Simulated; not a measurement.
Computed with DFT PBE, scalar-relativistic, plane waves, PAW. Settings: cutoff 420 eV, Γ-centred meshes spaced at most about 0.3 Å⁻¹ (2π included), Gaussian smearing. No spin polarisation.

Each guess is relaxed in cell and atoms at zero pressure, on a coarse mesh first where it starts far from rest and then on a converged one. The steps can't lower the symmetry of the start, but it can rise. Energies are static (0 K, no zero-point motion).

Two unrelaxed guesses for Sn2GeSe3:

A.

```yaml
crystal:
  lattice:
    - [-2.11342, 2.11342, 8.96648]
    - [2.11342, -2.11342, 8.96648]
    - [2.11342, 2.11342, -8.96648]
  atoms:
    - { symbol: Sn, position: [0.66667, 0.66667, 0.00000] }
    - { symbol: Sn, position: [0.33333, 0.33333, 0.00000] }
    - { symbol: Ge, position: [0.00000, 0.00000, 0.00000] }
    - { symbol: Se, position: [0.83333, 0.83333, 0.00000] }
    - { symbol: Se, position: [0.50000, 0.50000, 0.00000] }
    - { symbol: Se, position: [0.16667, 0.16667, 0.00000] }
```

B.

```yaml
crystal:
  lattice:
    - [2.14092, -5.81427, 0.00000]
    - [2.14092, 5.81427, 0.00000]
    - [0.00000, 0.00000, 12.86937]
  atoms:
    - { symbol: Sn, position: [0.38000, 0.62000, 0.41667] }
    - { symbol: Sn, position: [0.38000, 0.62000, 0.08333] }
    - { symbol: Sn, position: [0.62000, 0.38000, 0.58333] }
    - { symbol: Sn, position: [0.62000, 0.38000, 0.91667] }
    - { symbol: Ge, position: [0.38000, 0.62000, 0.75000] }
    - { symbol: Ge, position: [0.62000, 0.38000, 0.25000] }
    - { symbol: Se, position: [0.14400, 0.85600, 0.41667] }
    - { symbol: Se, position: [0.14400, 0.85600, 0.75000] }
    - { symbol: Se, position: [0.14400, 0.85600, 0.08333] }
    - { symbol: Se, position: [0.85600, 0.14400, 0.58333] }
    - { symbol: Se, position: [0.85600, 0.14400, 0.91667] }
    - { symbol: Se, position: [0.85600, 0.14400, 0.25000] }
```

Problem. Which guess leads to the lower structure, and by how much?

Solution. B ends lower, by 5 meV/atom. A: I4/mmm at 26.7 Å³/atom → I4/mmm at 26.3 Å³/atom; B: Cmcm at 26.7 Å³/atom → Cmcm at 26.7 Å³/atom. Counting Ge or Se atoms around Sn (for each partner element, those within 1.25 times its shortest distance or 1.15 times the sum of covalent radii, where it is the nearest in units of that sum or under 1.3), the end of A has Sn 6 and the end of B has Sn 5. End of A. Conventional cell: a = 4.203 Å, c = 17.848 Å. Sn has 5 Se at 2.93–2.97 Å and 1 Se at 3.17 Å; Ge is surrounded by 6 Se at 2.83–2.97 Å; around Se on a site of symmetry 4mm lie 1 Ge at 2.83 Å, 4 Sn at 2.97 Å and 1 Sn at 3.17 Å; 1 more site not described. End of B. Conventional cell: a = 4.202 Å, b = 12.006 Å, c = 12.696 Å. Sn is surrounded by 1 Se at 2.74 Å and 4 Se at 3.02–3.04 Å; Ge is surrounded by 1 Se at 2.52 Å and 4 Se at 2.90 Å; Se on a site of symmetry m is surrounded by 1 Sn at 2.74 Å, 2 Ge at 2.90 Å and 2 Sn at 3.02 Å; 1 more site not described.

Ends held by symmetry can be saddle points. Neither end is the lowest form computed: that has Sn and Ge ordered on rock salt sites, space group P-3m1 (No. 164) and lies 6 meV/atom below the better end. No dispersion correction is applied, so the spacing and binding between layers, chains or molecules are poorly described (Cmcm), and this can change margins and order among such cells. Some candidate types were left out of the draw beforehand, so a known form may be missing.
